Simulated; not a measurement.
This SiTe2 structure is the end of a relaxation. The cell was found from a structure generator's guess, not taken from experiment.

Computed with DFT PBE, scalar-relativistic, plane waves, PAW. Cutoff 420 eV, Γ-centred mesh, Gaussian smearing, no spin polarisation.

```yaml
crystal:
  lattice:
    - [4.06774, 0.00000, 0.00000]
    - [-2.03387, 3.52276, 0.00000]
    - [0.00000, 0.00000, 6.36664]
  atoms:
    - { symbol: Si, position: [0.66667, 0.33333, 0.50000] }
    - { symbol: Te, position: [0.33333, 0.66667, 0.76863] }
    - { symbol: Te, position: [0.33333, 0.66667, 0.23137] }
```

The zero of energy is the elements' standard structures at the same level; no fitted shifts are applied.

**Question.** Find its symmetry and describe it.

**Answer.** P-6m2 (No. 187). Conventional cell: a = 4.068 Å, c = 6.367 Å. Si has 6 Te at 2.91 Å; Te has 3 Si at 2.91 Å, 1 Te at 2.95 Å and 1 Te at 3.42 Å.

**Question.** How far does it lie from the elements in energy?

**Answer.** +0.28 eV/atom. The separate elements lie lower, so it is unstable against them.

**Question.** Is it a metal?

**Answer.** Yes, bands cross the Fermi level on the 12×12×8 mesh.

The last run used a 12×12×8 mesh (in the run's order of axes) for its 3-atom cell and Gaussian smearing of 0.10 eV. These runs have no spin–orbit coupling, which can matter for Te. The reference form of Te is held partly by dispersion forces, which this level lacks. Symmetry constrained the relaxation, so the result can be a saddle point.

Wall times with 3 atoms in the input, where recorded: PBE single point, 4.2 s; PBE cell relaxation (2 runs), 60 to 80 s each. They ran on one thread of AMD EPYC 7B13 (Zen 3). Launch command: `dft run input.yaml --threads 1 --pin off --max-ram 2560MiB --backend cpu --events-out ev --progress --plain --runs-dir out`. Each time covers all that its run computed. The hosts were shared with other jobs. The program was a development build.
